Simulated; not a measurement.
Computed with DFT PBE, scalar-relativistic, plane waves, PAW. Settings: cutoff 420 eV, Γ-centred meshes spaced at most about 0.3 Å⁻¹ (2π included), Gaussian smearing. No spin polarisation.

All energies are static (0 K, no zero-point motion).

Compare these two cells of MgZn3O4, each relaxed at this level.

A.

```cif
data_structure
_symmetry_space_group_name_H-M 'P4/mmm'
_symmetry_Int_Tables_number 123
_cell_length_a 3.0511
_cell_length_b 3.0511
_cell_length_c 8.6177
_cell_angle_alpha 90.000
_cell_angle_beta 90.000
_cell_angle_gamma 90.000
_cell_volume 80.23
loop_
_atom_site_label
_atom_site_type_symbol
_atom_site_symmetry_multiplicity
_atom_site_Wyckoff_symbol
_atom_site_fract_x
_atom_site_fract_y
_atom_site_fract_z
_atom_site_occupancy
Mg1 Mg 1 a 0.00000 0.00000 0.00000 1
Zn1 Zn 2 h 0.50000 0.50000 0.24981 1
Zn2 Zn 1 b 0.00000 0.00000 0.50000 1
O1 O 2 g 0.00000 0.00000 0.24764 1
O2 O 1 d 0.50000 0.50000 0.50000 1
O3 O 1 c 0.50000 0.50000 0.00000 1
```

B.

```cif
data_structure
_symmetry_space_group_name_H-M 'Pm-3m'
_symmetry_Int_Tables_number 221
_cell_length_a 4.3133
_cell_length_b 4.3133
_cell_length_c 4.3133
_cell_angle_alpha 90.000
_cell_angle_beta 90.000
_cell_angle_gamma 90.000
_cell_volume 80.25
loop_
_atom_site_label
_atom_site_type_symbol
_atom_site_symmetry_multiplicity
_atom_site_Wyckoff_symbol
_atom_site_fract_x
_atom_site_fract_y
_atom_site_fract_z
_atom_site_occupancy
Mg1 Mg 1 a 0.00000 0.00000 0.00000 1
Zn1 Zn 3 c 0.50000 0.00000 0.50000 1
O1 O 3 d 0.00000 0.50000 0.00000 1
O2 O 1 b 0.50000 0.50000 0.50000 1
```

Question: Which placement of the atoms is lower in energy, and by how much?

Answer: They are level within the accuracy (3 meV/atom apart, with B the lower in these runs). The two share one framework of sites and differ in which element sits where. A has Mg and Zn ordered on rock salt sites, space group P4/mmm (No. 123), 10.0 Å³/atom and a gap of 1.14 eV on its mesh; B has Mg and Zn ordered on rock salt sites, space group Pm-3m (No. 221), 10.0 Å³/atom and a gap of 1.04 eV. Counting O atoms around Mg and Zn (those within 1.25 times the shortest such distance or 1.15 times the sum of covalent radii), A and B both have Mg 6, Zn 6. In A, Mg has 6 O at 2.13–2.16 Å; around Zn on a site of symmetry 4mm lie 6 O at 2.15–2.16 Å; around O on a site of symmetry 4mm lie 1 Mg at 2.13 Å and 5 Zn at 2.16–2.17 Å; 3 more sites not described. In B, around Mg lie 6 O at 2.16 Å; Zn is surrounded by 6 O at 2.16 Å; O on a site of symmetry 4/mmm has 2 Mg at 2.16 Å and 4 Zn at 2.16 Å; 1 more site not described. Both come from invented guesses. The lowest form computed isn't among them: it has Mg and Zn ordered on zinc blende sites, space group P-43m (No. 215), 12.3 Å³/atom and lies 88 meV/atom below the best shown. Checks on B: no imaginary mode on a 2×2×2 q mesh.

Kohn–Sham gaps at this level usually fall short of measured ones. Cells relaxed within their symmetry can be saddle points.
